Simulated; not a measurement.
A crystal relaxed with r2SCAN in a PAW code has space group P6_3mc (No. 186) and a = 4.223 Å, c = 6.812 Å.

```json
{"atom": "Xx", "site": "2b", "x": "0.3333", "y": "0.6667", "z": "0.9981"}
{"atom": "Se", "site": "2b", "x": "0.3333", "y": "0.6667", "z": "0.3769"}
```

With r2SCAN the gap is 3.35 eV and direct, at Γ. The HSE06 gap is direct at Γ: 3.63 eV. Meshes: r2SCAN 12×12×4, HSE06 6×6×4. r2SCAN's ε∞ is 4.2 along x and y, 4.3 along z.

Question: Which element is Xx?
A. Mg
B. Be
C. Hg
D. Ba

Answer: A. Xx is Mg: MgSe in the wurtzite structure. Around Mg lie 4 Se at 2.57–2.58 Å; around Se lie 4 Mg at 2.57–2.58 Å.

The calculation is spin-unpolarised, and the structure need not be a phase that has been made.

The runs are scalar-relativistic, without spin-orbit coupling.

The meshes of the hybrids are coarse, so their gaps aren't converged to the digits shown.

Run times: 8 timed runs behind this (inputs of 4 atoms) took 19 s to 5 min of wall time each (median 42 s), on 2 threads of Arm Neoverse N1. The hosts were shared, so the times are rough. The program was a development build.
